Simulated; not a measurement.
The calculation used DFT PBE, scalar-relativistic, plane waves, PAW. The screen uses 420 eV, coarse Γ-centred meshes (up to 0.6 Å⁻¹ on the start cell), Gaussian smearing of 0.2 eV, tolerances of 0.08 eV/Å and 0.8 GPa and 16 steps at most, with the symmetry of each start kept. No spin polarisation. Energies are free energies per atom, good to about 0.1 eV/atom between metallic cells, end volumes are rough, and groups of ends are read at 0.1 Å.

Two unrelaxed guesses for In₃Te₅:

A.

```
In Te
1.0
     6.04645    0.00000    0.00000
     0.00000    6.04645    0.00000
     0.00000    0.00000    7.30400
In Te
3 5
Direct
  0.50000 0.00000 0.50000
  0.00000 0.50000 0.50000
  0.00000 0.00000 0.50000
  0.71781 0.00000 0.00000
  0.28219 0.00000 0.00000
  0.00000 0.28219 0.00000
  0.00000 0.71781 0.00000
  0.50000 0.50000 0.50000
```

B.

```
In Te
1.0
     8.25119    0.00000    0.00000
    -4.12559    7.14574    0.00000
     0.00000    0.00000    5.06198
In Te
3 5
Direct
  0.00000 0.66407 0.00000
  0.33593 0.33593 0.00000
  0.66407 0.00000 0.00000
  0.66667 0.33333 0.50000
  0.33333 0.66667 0.50000
  0.00000 0.31773 0.50000
  0.31773 0.00000 0.50000
  0.68227 0.68227 0.50000
```

Problem. Which is lower as given, and which after relaxing?

Solution. As given, B is lower by 0.89 eV/atom. Relaxed, B is lower by 0.17 eV/atom, so the order holds. A goes from P4/mmm at 33.4 Å³/atom to P4/mmm at 38.9 Å³/atom and gains 0.95 eV/atom. B goes from P-62m at 37.3 Å³/atom to P-62m at 33.4 Å³/atom and gains 0.23 eV/atom. The closest pair in A goes from Te–Te at 2.41 Å to Te–Te at 2.84 Å. The closest pair in B goes from Te–Te at 2.82 Å to Te–Te at 2.93 Å. At the end: counting Te atoms around In (those within 1.25 times the shortest such distance or 1.15 times the sum of covalent radii; a plus sign parts nearer from farther groups; the shortest distance is added where it is long for a bond; a slash parts the counts of unlike sites), A has In 6 from 3.4 Å/8 from 3.8 Å and B has In 4+6 from 3.3 Å. A holds Te–Te nets (shortest 2.84 Å); B holds Te–Te units of three or more atoms (shortest 2.93 Å).

These runs have no spin–orbit coupling, which can matter for Te.

Timing: of two of the runs behind this (PBE cell relaxation; inputs of 8 atoms), the shorter took 70 s of wall time and the longer 2.6 min, on one thread of Arm Neoverse V1. Launch command: `dft run input.yaml --threads 1 --pin off --max-ram 2560MiB --backend cpu --events-out ev --progress --plain --runs-dir out`. The hosts were shared with other jobs. The program was a development build.
